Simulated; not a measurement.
This is a relaxation of cell and atoms with a PAW code on B2SbN, ordered on the zincblende lattice (P-4m2) with 4 atoms a cell; the level of theory is r2SCAN. The starting cell comes from a relaxation with PBE.

```yaml
crystal:
  lattice:
    - [3.1521449636, 0.0, 0.0]
    - [0.0, 3.1521449636, 0.0]
    - [0.0, 0.0, 4.6370743261]
  atoms:
    - { symbol: "N", position: [0.0, 0.0, 0.0] }
    - { symbol: B, position: [0.0, 0.5, 0.8265629389] }
    - { symbol: Sb, position: [0.5, 0.5, 0.5] }
    - { symbol: B, position: [0.5, 0.0, 0.1734370611] }
kpoints:
  mp_grid: { grid: [8, 8, 6] }
hamiltonian:
  xc: r2scan
scf:
  occupations: { method: fermi_dirac, width: 0.02 }
relax:
  f_tol: 0.005
  cell: {}
```

The output follows, shortened, with numbered blanks.
```
Pseudopotential: N, paw, valence charge 5, recommended cutoff 500 eV (meta_gga)
Pseudopotential: B, paw, valence charge 3, recommended cutoff 500 eV (meta_gga)
Pseudopotential: Sb, paw, valence charge 15, recommended cutoff 500 eV (meta_gga)
Functional definition: r2SCAN
Crystal: 4 atoms, lattice volume = 46.074 Å³
Basis set: ecut = 500 eV, 1165 PW (Γ)
Bands: 17, of which v1, the nominal top of the filled ones, is band 13 counted from 1 (12 counted from 0)
Symmetry: 8 space group operations
Space group: P-4m2 (ITA 115)
k-points: 60 of 384 (time reversal used)
relax step 1: F+E_penalty+E_count = -7194.11237558 eV  max|allowed force component| = 3.420e-1 eV/Å  Δτ_max = 0.0000 Å  P = -1.690 GPa  Ω = 46.074 Å³
--- Relaxed structure (4 steps of the walk, 4 accepted, 1 SCFs on fresh bases) ---
[1]
```

Problem. What stood in the gaps? They hold the relaxed structure.

Solution.
```
[1]
  F+E_penalty+E_count = -7194.12127717 eV   max|allowed force component| = 2.559e-3 eV/Å
  cell:  # Å, volume = 45.8430 Å³
    - [3.156314, 0.000000, 0.000000]
    - [0.000000, 3.156314, 0.000000]
    - [0.000000, 0.000000, 4.601643]
  atoms:
    - { symbol: N, position: [0.000000, 0.000000, 0.000000] }
    - { symbol: B, position: [0.000000, 0.500000, 0.822659] }
    - { symbol: Sb, position: [0.500000, 0.500000, 0.500000] }
    - { symbol: B, position: [0.500000, 0.000000, 0.177341] }
```
Only the leading digits can be foreseen; the rest is this run's record.

In 4 steps the volume changed by -0.5 %; between the first SCF and the last, each on a basis chosen for its cell, the energy fell by 2.2 meV an atom. Final cell: the symmetry is P-4m2 (No. 115, tetragonal); a = 3.156 Å, c = 4.602 Å in the conventional setting, 11.46 Å³ an atom. N has 4 B at 1.78 Å; B has 2 N at 1.78 Å and 2 Sb at 2.17 Å; Sb has 4 B at 2.17 Å and 4 Sb at 3.16 Å.

The cell comes from a prototype generator: it can be a known phase or a hypothetical one. Spin polarisation is off.

Spin-orbit coupling is left out, which matters wherever the heavy atoms make up the band edges.

Where bands overlap the cell is a metal at that level, and these k meshes limit energies, forces and stress. Overlaps of a few tenths of an eV in semilocal functionals can be an artefact that a hybrid or GW lifts.

Wall-clock times with 4 atoms in the input: PBE band structure, 3 s; r2SCAN relaxation, 18 s; PBE relaxation, 18 s. They ran on 2 threads (processor not recorded). This isn't a like-for-like benchmark. The program was a development build.
